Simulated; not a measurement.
# YbCo2Ge2, a known structure type with other elements, at an estimated volume

```
Yb Ge Co
1.0
     0.00000    3.91994    0.00000
     3.91994    0.00000    0.00000
     1.95997    1.95997   -4.97456
Yb Ge Co
1 2 2
Direct
  0.00000 0.00000 0.00000
  0.37250 0.37250 0.25500
  0.62750 0.62750 0.74500
  0.75000 0.25000 0.50000
  0.25000 0.75000 0.50000
```

Method: PBE, collinear spin; PAW, plane waves to 420 eV, 6×6×6 Γ-centred mesh, fermi-dirac occupations (width 0.1 eV), atoms fixed.

The state carries no moments; the state need not be the lowest.

Are the atoms at rest?

Nearly at rest: the largest force is 0.015 eV/Å.

Is the cell too large or too small?

The pressure is 5.3 GPa (compression positive), so with the atoms held at these fractions the cell would first expand. The principal stresses 4.6, 4.6, 6.7 GPa differ, so its shape would change too.

How is the charge shared?

Bader charges in e: Yb +1.40, Co -0.28, Ge -0.42. In the mean Yb gives up most and Ge takes most.

What is the formation energy?

-0.50 eV an atom against the elements' usual phases (free molecules for gases, crystals otherwise, with no correction for O₂ or N₂), so it is bound against them; other compounds may still compete. Relaxing would lower it.

Describe some of the short contacts.

Ge–Co at 2.31 Å: least valence density 0.50 e/Å³ and ELF 0.37 there. Ge–Ge at 2.54 Å: least valence density 0.41 e/Å³ and ELF 0.61 there. Yb–Ge at 3.05 Å: least valence density 0.16 e/Å³ and ELF 0.12 there. Both are smooth PAW fields, read partly inside the augmentation spheres.

What happens at the Fermi level?

It is a metal, with about 3.6 states/eV a cell as the mean within 0.25 eV of the Fermi level, mostly Co d (44 %), Yb f (27 %) and Ge p (12 %).

Origin: a known structure type with other elements, at an estimated volume, so it need not be a known compound. Caveats: the input typed no starting moments; f levels without a U or exact exchange are poorly placed.

The run behind this (5 atoms in its input) took 2.5 min of wall time on one thread (processor not recorded). The program was a development build.
